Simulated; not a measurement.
A crystal relaxed with r2SCAN in a PAW code has space group C2/m (No. 12) and a = 14.741 Å, b = 3.552 Å, c = 8.851 Å, β = 100.7°.

| atom | site | x | y | z |
| --- | --- | --- | --- | --- |
| Xx | 4i | 0.6131 | 0.0000 | 0.5083 |
| La | 4i | 0.5328 | 0.5000 | 0.8141 |
| La | 4i | 0.7027 | 0.0000 | 0.1656 |
| O | 4i | 0.6415 | 0.5000 | 0.3218 |
| O | 4i | 0.8260 | 0.0000 | 0.0151 |
| O | 4i | 0.8445 | 0.0000 | 0.3628 |
| O | 4i | 0.9898 | 0.5000 | 0.3594 |
| O | 2b | 0.0000 | 0.5000 | 0.0000 |

r2SCAN gives an indirect gap of 3.82 eV, from L₂ to Y₂; the least direct gap is 3.98 eV at Y₂. HSE06 gives an indirect gap of 4.86 eV, from L₂ to Y₂; the least direct gap is 5.01 eV at Y₂. Meshes: r2SCAN 8×8×4, HSE06 4×4×2. r2SCAN's ε∞ is 4.2, 4.5 and 4.6 along x, y and z.

Problem. Which element is Xx?
A. Y
B. Sc
C. Lu

Solution. B. Xx is Sc: La4Sc2O9 on the sites of the B-type structure (relaxed group C2/m). Sc has 6 O at 2.04–2.51 Å; La has 7 O at 2.33–2.63 Å; La has 6 O at 2.37–2.52 Å; O has 2 Sc at 2.51 Å and 3 La at 2.52–2.63 Å; O has 4 La at 2.33–2.44 Å; O has 2 Sc at 2.14 Å and 2 La at 2.46–2.60 Å; O has 2 Sc at 2.04–2.08 Å and 2 La at 2.33 Å; O has 4 La at 2.53 Å.

Simulation only: spin-unpolarised, and no claim that this is the phase found in nature.

The runs are scalar-relativistic, without spin-orbit coupling.

The meshes of the hybrids are coarse, so their gaps aren't converged to the digits shown.

For a response run the program warns that the ground state's bands aren't all converged, so ε∞ carries an extra error.

Cost: 7 timed runs behind this (inputs of 15 atoms) took 13 s to 4.3 min of wall time each (median 77 s), on one NVIDIA H100 GPU, with 2 threads of AMD EPYC 7R13 (Zen 3). Of these: r2SCAN single point, 14 s; r2SCAN relaxation, 48 s; HSE06 single point, 1.9 min. Each time covers all that its run computed. The hosts were shared with other jobs. The program was a development build.
